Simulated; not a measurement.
**Si$_{3}$Cl (P4/mbm)**

All numbers below come from an electronic-structure code, DFT PBE, scalar-relativistic, plane waves, PAW.

Plane waves to 420 eV, a k mesh through Γ of 6×6×8 on the computed 8-atom cell and Gaussian smearing (0.10 eV); no spin polarisation.

The structure is relaxed at this level of theory with its symmetry kept, and needn't be the ground state of this composition.

```
Si Cl
1.0
     6.62120    0.00000    0.00000
     0.00000    6.62120    0.00000
     0.00000    0.00000    4.89384
Si Cl
6 2
Direct
  0.12623 0.62623 0.50000
  0.62623 0.87377 0.50000
  0.37377 0.12623 0.50000
  0.87377 0.37377 0.50000
  0.50000 0.50000 0.00000
  0.00000 0.00000 0.00000
  0.50000 0.50000 0.50000
  0.00000 0.00000 0.50000
```

| Item | Value |
| --- | --- |
| Space group | P4/mbm (No. 127) |
| Volume per atom | 26.82 Å³ |
| Formation energy from the elements' standard states (uncorrected) | +1.420 eV/atom |
| Kohn–Sham band gap | none (metal) |
| Density of states at the Fermi level | 5.4 states/eV per cell |
| Orbital (Löwdin) character within 0.5 eV of the Fermi level | Si 3p 84 % |
| Bader charge by site (e) | Si (4 in the cell) 0.16, Si (2 in the cell) 0.51, Cl (2 in the cell) -0.84 |

The cell was found from a structure generator's guess, not taken from experiment. Löwdin shares on free-atom orbitals overweight diffuse shells.

Wall time of the runs with 8 atoms in the input, where recorded: PBE cell relaxation, 70 s; PBE single point, 2.7 min. They ran on one thread of Intel Xeon Platinum 8259CL (Skylake/Cascade Lake). Launch command: `dft run input.yaml --threads 1 --pin off --max-ram 2048MiB --backend cpu --events-out ev --progress --plain --runs-dir out`. Each time covers all that its run computed. The hosts were shared, and the program was a development build.
